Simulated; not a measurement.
**Energy, volume and coordination in Be4TeSe3**

The calculation used DFT PBE, scalar-relativistic, plane waves, PAW. All cells share a 420 eV cutoff and Γ-centred k meshes spaced at most about 0.3 Å⁻¹ (2π included). No spin polarisation.

These are static total energies at zero pressure. Rows are sorted by volume; energies count from the lowest form computed. Coordination counts Se or Te atoms around Be (for each partner element, those within 1.25 times its shortest distance or 1.15 times the sum of covalent radii, where it is the nearest in units of that sum or under 1.3).

```
row    form    source  atoms  coordination  V (Å³/atom)  gap on mesh (eV)  ΔE (meV/atom)
  1   I-42m  invented      8          Be 4         18.6              2.34              0
  2  Pmn2_1  invented     16          Be 4         18.6              2.90              2
  3   P-4m2  invented      8          Be 4         18.6              2.16              3
  4   P-43m  invented      8          Be 4         18.7              2.07              7
  5     R3m  invented      8          Be 4         18.7              1.67              ?
```

The cell of row 5:

```yaml
crystal:
  lattice:
    - [1.87656, 1.08343, 12.24826]
    - [-1.87656, 1.08343, 12.24826]
    - [0.00000, -2.16686, 12.24826]
  atoms:
    - { symbol: Be, position: [0.93300, 0.93300, 0.93300] }
    - { symbol: Be, position: [0.18589, 0.18589, 0.18589] }
    - { symbol: Be, position: [0.69177, 0.69177, 0.69177] }
    - { symbol: Be, position: [0.43858, 0.43858, 0.43858] }
    - { symbol: Te, position: [0.99967, 0.99967, 0.99967] }
    - { symbol: Se, position: [0.24700, 0.24700, 0.24700] }
    - { symbol: Se, position: [0.75243, 0.75243, 0.75243] }
    - { symbol: Se, position: [0.49967, 0.49967, 0.49967] }
```

Q: How far above the lowest form does the open row lie?

A: 9 meV/atom, which puts it level, within the accuracy, with row 4, the highest in the table. Counting Se or Te atoms around Be, row 5 and the lowest form (row 1) both have Be 4.

An observed structure of this formula, if there is one, may be missing.

Spin–orbit coupling, which can matter for Te, is left out. Kohn–Sham gaps at this level usually fall short of measured ones. The missing spin–orbit coupling can work the other way here. Cells relaxed within their symmetry can be saddle points. Some candidate types were left out of the draw beforehand, so a known form may be missing.
